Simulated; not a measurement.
# LaOF (PbFCl-type structure)

Computed with an electronic-structure code (plane waves, PAW, 420 eV cutoff): HSE06, scalar-relativistic, no spin polarisation, 4×4×4 k-mesh, Gaussian smearing of 0.05 eV. The datasets are the program's generated set soft_2.

```
La O F
1.0
     4.01819    0.00000    0.00000
     0.00000    4.01819    0.00000
     0.00000    0.00000    5.99424
La O F
2 2 2
Direct
  0.50000 0.00000 0.20447
  0.00000 0.50000 0.79553
  0.00000 0.00000 0.00000
  0.50000 0.50000 0.00000
  0.50000 0.00000 0.60787
  0.00000 0.50000 0.39213
```

The Crystallography Open Database holds a cell of this formula and space group, from which this one stands far in volume, proportions or bonds. The database's entry of this formula in the relaxed cell's space group, P4/nmm, has axes of 4.085 × 4.085 × 5.830 Å and 16.21 Å³/atom (2015), the relaxed one 4.018 × 4.018 × 5.994 Å and 16.13.

The pressure at this geometry is -0.3 GPa.

Task: Which orbitals make up the states within about 0.6 eV of each band edge?

Result: Valence edge: O 2p 84 %. Conduction edge: La 5d 36 %, La 6s 26 %, La 4f 26 %. Shares are among the projected shells; the gap is 6.33 eV.

Density of states (tetrahedra, averaged over 0.3 eV; states/eV per cell of 6 atoms; energy in eV from the Fermi level; projections on Löwdin-orthogonalised atomic orbitals, summed over sites):

| E | total | O 2p | La 5d | La 4f | F 2p | La 6s |
| --- | --- | --- | --- | --- | --- | --- |
| -5.50 | 0.0 | 0.0 | 0.0 | 0.0 | 0.0 | 0.0 |
| -5.20 | 0.8 | 0.6 | 0.2 | 0.0 | 0.0 | 0.0 |
| -4.90 | 5.6 | 3.9 | 1.0 | 0.1 | 0.3 | 0.0 |
| -4.60 | 11.9 | 8.2 | 1.7 | 0.3 | 1.0 | 0.1 |
| -4.30 | 6.7 | 4.7 | 0.8 | 0.2 | 0.6 | 0.1 |
| -4.00 | 3.3 | 2.5 | 0.3 | 0.1 | 0.2 | 0.0 |
| -3.70 | 4.6 | 3.7 | 0.3 | 0.2 | 0.2 | 0.1 |
| -3.40 | 6.7 | 5.6 | 0.3 | 0.3 | 0.1 | 0.1 |
| -3.10 | 0.4 | 0.4 | 0.0 | 0.0 | 0.0 | 0.0 |
| -2.80 | 0.0 | 0.0 | 0.0 | 0.0 | 0.0 | 0.0 |
| -2.50 | 0.0 | 0.0 | 0.0 | 0.0 | 0.0 | 0.0 |
| -2.20 | 0.0 | 0.0 | 0.0 | 0.0 | 0.0 | 0.0 |
| -1.90 | 0.0 | 0.0 | 0.0 | 0.0 | 0.0 | 0.0 |
| -1.60 | 0.0 | 0.0 | 0.0 | 0.0 | 0.0 | 0.0 |
| -1.30 | 0.0 | 0.0 | 0.0 | 0.0 | 0.0 | 0.0 |
| -1.00 | 0.0 | 0.0 | 0.0 | 0.0 | 0.0 | 0.0 |
| -0.70 | 0.0 | 0.0 | 0.0 | 0.0 | 0.0 | 0.0 |
| -0.40 | 0.0 | 0.0 | 0.0 | 0.0 | 0.0 | 0.0 |
| -0.10 | 0.0 | 0.0 | 0.0 | 0.0 | 0.0 | 0.0 |
| 0.20 | 0.0 | 0.0 | 0.0 | 0.0 | 0.0 | 0.0 |
| 0.50 | 0.0 | 0.0 | 0.0 | 0.0 | 0.0 | 0.0 |
| 0.80 | 0.0 | 0.0 | 0.0 | 0.0 | 0.0 | 0.0 |
| 1.10 | 0.0 | 0.0 | 0.0 | 0.0 | 0.0 | 0.0 |
| 1.40 | 0.0 | 0.0 | 0.0 | 0.0 | 0.0 | 0.0 |
| 1.70 | 0.0 | 0.0 | 0.0 | 0.0 | 0.0 | 0.0 |
| 2.00 | 0.0 | 0.0 | 0.0 | 0.0 | 0.0 | 0.0 |
| 2.30 | 0.0 | 0.0 | 0.0 | 0.0 | 0.0 | 0.0 |
| 2.60 | 0.0 | 0.0 | 0.0 | 0.0 | 0.0 | 0.0 |
| 2.90 | 0.0 | 0.0 | 0.0 | 0.0 | 0.0 | 0.0 |
| 3.20 | 0.0 | 0.0 | 0.0 | 0.0 | 0.0 | 0.0 |
| 3.50 | 0.3 | 0.0 | 0.1 | 0.1 | 0.0 | 0.1 |
| 3.80 | 1.3 | 0.0 | 0.5 | 0.4 | 0.0 | 0.2 |
| 4.10 | 8.9 | 0.3 | 5.0 | 1.9 | 0.2 | 0.8 |
| 4.40 | 5.2 | 0.1 | 2.7 | 1.7 | 0.2 | 0.2 |
| 4.70 | 9.5 | 0.2 | 4.0 | 4.6 | 0.1 | 0.2 |
| 5.00 | 12.1 | 0.2 | 3.4 | 8.0 | 0.1 | 0.1 |

Formal charges La³⁺, O²⁻, F⁻ balance and leave closed shells on every ion, so a band insulator is expected, and the gap is 6.33 eV.

The conduction edge mixes several shells, so no single label fits the gap.

For elements this heavy, spin–orbit coupling would shift levels and gaps; it isn't included here. Pressures of hybrids are less tightly converged.

Timing: the HSE06 single point behind this (6 atoms in its input) needed 4.8 min of wall time on 4 threads of AMD EPYC 7R43 (Zen 3), with a peak memory of 2 GiB. Command: `dft run input.yaml --threads 4 --pin off --max-ram 8192MiB --backend cpu --events-out ev --progress --plain --runs-dir out`. The host was shared with other jobs. The program was a development build.
